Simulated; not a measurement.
This LiCl structure is the end of a relaxation. The cell was found from a structure generator's guess, not taken from experiment.

Computed with DFT PBE, scalar-relativistic, plane waves, PAW. Cutoff 420 eV, Γ-centred mesh, Gaussian smearing, no spin polarisation.

```yaml
crystal:
  lattice:
    - [4.98782, 0.00000, 0.00000]
    - [0.00000, 4.98782, 0.00000]
    - [0.00000, 0.00000, 4.98782]
  atoms:
    - { symbol: Li, position: [0.00000, 0.50000, 0.00000] }
    - { symbol: Li, position: [0.00000, 0.00000, 0.50000] }
    - { symbol: Li, position: [0.50000, 0.00000, 0.00000] }
    - { symbol: Cl, position: [0.50000, 0.00000, 0.50000] }
    - { symbol: Cl, position: [0.50000, 0.50000, 0.00000] }
    - { symbol: Cl, position: [0.00000, 0.50000, 0.50000] }
```

Energies over the elements count from the elements' standard structures at the same level (Cl₂ as a molecule), with no fitted energy shifts.

Problem. Find its symmetry and describe it.

Solution. Pm-3m (No. 221). Conventional cell: a = 4.988 Å. Around Li lie 4 Cl at 2.49 Å; around Cl lie 4 Li at 2.49 Å.

Problem. What is its formation energy per atom?

Solution. −1.527 eV/atom.

Problem. Is it a metal?

Solution. No, the gap on the 6×6×6 mesh is 2.14 eV.

Problem. From what recipe could a structure generator have reached it?

Solution. One such recipe: 4-connected net, two elements alternating (Pm-3m, No. 221). Other recipes can lead to the same cell.

The last run used a 6×6×6 mesh for its 6-atom cell and Gaussian smearing of 0.02 eV. Kohn–Sham gaps at this level usually fall short of measured ones. A structure relaxed within its symmetry needn't be a true minimum. Another cell of LiCl relaxed alike, in F-43m, lies 0.35 eV/atom lower, so this cell isn't the stable form at this level.

Wall times, where recorded: PBE single point (6 atoms), 1.1 s; PBE cell relaxation (3 runs, 2 to 6 atoms), 5.9 to 12 s each. They ran on one thread of Arm Neoverse V1 or Intel Xeon Platinum 8488C (Sapphire Rapids). Launch command: `dft run input.yaml --threads 1 --pin off --max-ram 2048MiB --backend cpu --events-out ev --progress --plain --runs-dir out`. The times give a sense of scale, and aren't a controlled comparison. The hosts were shared with other jobs. The program was a development build.
